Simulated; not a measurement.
This TmO₄ structure is the end of a relaxation. The cell was found from a structure generator's guess, not taken from experiment.

Method: DFT PBE, scalar-relativistic, plane waves, PAW, and for the lanthanide a 4f-in-core norm-conserving potential. Cutoff 690 eV, Γ-centred mesh, Gaussian smearing, no spin polarisation.

```yaml
crystal:
  lattice:
    - [4.62737, 0.00000, 0.00000]
    - [0.00000, 4.62737, 0.00000]
    - [0.00000, 0.00000, 4.08352]
  atoms:
    - { symbol: Tm, position: [0.00000, 0.00000, 0.00000] }
    - { symbol: O, position: [0.14974, 0.50000, 0.00000] }
    - { symbol: O, position: [0.85026, 0.50000, 0.00000] }
    - { symbol: O, position: [0.50000, 0.14974, 0.00000] }
    - { symbol: O, position: [0.50000, 0.85026, 0.00000] }
```

Formation energies are uncorrected and refer to the elements' standard structures at the same level (O₂ as a molecule).

(1) What space group does it have?

(2) What is its formation energy per atom?

(3) Is it a metal?

## Answers

(1) P4/mmm (No. 123). Conventional cell: a = 4.627 Å, c = 4.084 Å. Tm is surrounded by 8 O at 2.42 Å; around O lie 1 O at 1.39 Å, 2 O at 2.29 Å and 2 Tm at 2.42 Å.

(2) −0.67 eV/atom.

(3) Yes, bands cross the Fermi level on the 8×8×10 mesh.

The last run used an 8×8×10 mesh (in the run's order of axes) for its 5-atom cell and Gaussian smearing of 0.10 eV. An odd number of valence electrons (the lanthanide is held trivalent, its 4f shell in the core) allows no gap without spin; another valence of the lanthanide, a larger cell or a magnetic state could open one. The cell is a metal run without spin; a magnetic state may lie lower. Symmetry constrained the relaxation, so the result can be a saddle point. Another cell of TmO4 relaxed alike, in I4/mmm, lies 138 meV/atom lower, so this cell isn't the stable form at this level.

The lanthanide is trivalent by construction, without f bands, f moments or other valences. The reference runs of the other elements, and any phases without the lanthanide, used 420 eV, which shifts energies against them by under 10 meV/atom. The lanthanide's reference is the lowest of its hcp, dhcp and fcc cells.

Wall time of the runs with 5 atoms in the input, where recorded: PBE single point, 8.5 s; PBE cell relaxation (3 runs), 1.7 to 2 min each. They ran on one thread of Intel Xeon at 2.7 GHz. Launch command: `dft run input.yaml --threads 1 --pin off --max-ram 2560MiB --backend cpu --events-out ev --progress --plain --runs-dir out`. The times give a sense of scale, and aren't a controlled comparison. The hosts were shared with other jobs. The program was a development build.
